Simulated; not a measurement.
The system is TlS.

```
CELL_PARAMETERS angstrom
0.00000 2.92866 2.92866
2.92866 0.00000 2.92866
2.92866 2.92866 0.00000
ATOMIC_POSITIONS crystal
Tl 0.00000 0.00000 0.00000
S 0.50000 0.50000 0.50000
```

The cell was built by a generator and needn't be a form met in nature.

```yaml
Program: an electronic-structure code
Task: relaxation of cell and atoms
Functional: LDA
Potentials_or_basis: built-in PAW
Cutoff: "420 eV (not typed: the program's choice for these potentials)"
k_mesh: 6 × 6 × 6
Occupations: fermi-dirac, width 0.05 eV
Spin: spin-orbit coupling, no magnetisation
```

At the start: volume 25.12 Å³/atom.

Question: Where does the relaxation end?

Answer: It ends after 6 steps and the volume is 22.61 Å³/atom (-10.0 %); space group Fm-3m (No. 225, to 0.05 Å).

Step by step:
| step | energy change (eV) | largest force (eV/Å) | volume (Å³) |
| --- | --- | --- | --- |
| 1 | 0.0000 | 0.0000 | 50.24 |
| 2 | -0.0766 | 0.0000 | 43.30 |
| 3 | -0.0935 | 0.0000 | 45.65 |
| 4 | -0.0945 | 0.0000 | 45.25 |
| 5 | -0.0945 | 0.0000 | 45.21 |
| 6 | -0.0936 | 0.0000 | 45.21 |

Final structure:
```
Tl S
1.0
     0.00000    2.82758    2.82758
     2.82758    0.00000    2.82758
     2.82758    2.82758    0.00000
Tl S
1 1
Direct
  0.00000 0.00000 0.00000
  0.50000 0.50000 0.50000
```

Caveat: the plane-wave basis is chosen anew once the cell has moved, so the energies of steps on either side of that aren't comparable; the PAW data sets come from PBE, with cores solved anew for the run's functional, which leaves a small shift of forces and pressure.

Cost: the LDA cell relaxation with spin-orbit coupling behind this (2 atoms in its input) needed 13 s of wall time on 2 threads of Arm Neoverse V1, with a peak memory of 0.41 GiB. Launch command: `dft run input.yaml --threads 2 --pin off --max-ram 5632MiB --backend cpu --events-out ev --progress --plain --runs-dir out`. The host was shared, so the time is rough. The program was a development build.
